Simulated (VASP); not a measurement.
## Nb3B4: single point with PBE

Crystal: Nb3B4.

```
Nb B
1.0
     4.38805    0.00000    0.00000
     0.00000    4.38805    0.00000
     0.00000    0.00000    4.38805
Nb B
3 4
Cartesian
  0.0000 0.0000 2.1940
  2.1940 0.0000 0.0000
  0.0000 2.1940 0.0000
  3.1624 3.1624 3.1624
  1.2256 1.2256 3.1624
  1.2256 3.1624 1.2256
  3.1624 1.2256 1.2256
```

The cell was built by a generator and needn't be a form met in nature.

The cell isn't the ideal one: species swapped into the Ge3As4 type (P-43m, No. 215).

```yaml
Program: VASP 6.6.1
Task: single point
Functional: PBE
Potentials_or_basis: VASP PAW PBE potentials, release 64 (Nb_sv, B)
Cutoff: 520 eV
k_mesh: 4 × 4 × 4
Occupations: gaussian, width 0.1 eV
Spin: no spin polarisation
```

* Pressure: 51.2 GPa
* Largest force: 4.670 eV/Å
* Band gap on the k mesh: none (metal or under the smearing width)

Forces on the atoms (eV/Å):
```
Nb   0.000  0.000  0.000
Nb   0.000  0.000  0.000
Nb   0.000  0.000  0.000
B   -2.696 -2.696 -2.696
B    2.696  2.696 -2.696
B    2.696 -2.696  2.696
B   -2.696  2.696  2.696
```

Levels at points of the mesh, in eV from the Fermi level:
```tsv
k point	band 24	band 25	band 26	band 27	band 28	band 29
(0.00, 0.00, 0.00)	-0.44	-0.44	1.96	1.96	1.96	2.45
(0.50, 0.00, 0.00)	-0.88	-0.88	-0.88	0.29	0.89	1.60
(0.50, 0.50, 0.00)	-1.67	-1.22	-0.48	0.35	0.35	1.36
(0.50, 0.50, 0.50)	-1.54	-1.54	-0.46	-0.46	-0.46	2.58
```

Wall time 42 s on 1 thread of AMD EPYC 7R43 64-Core Processor (Zen 3), with other jobs on the host, peak memory 0.17 GiB.

Caveat: the pressure on the cell as given is tens of GPa; forces of over 1 eV/Å show positions far from the minimum, so gaps and moduli don't describe the material at rest.
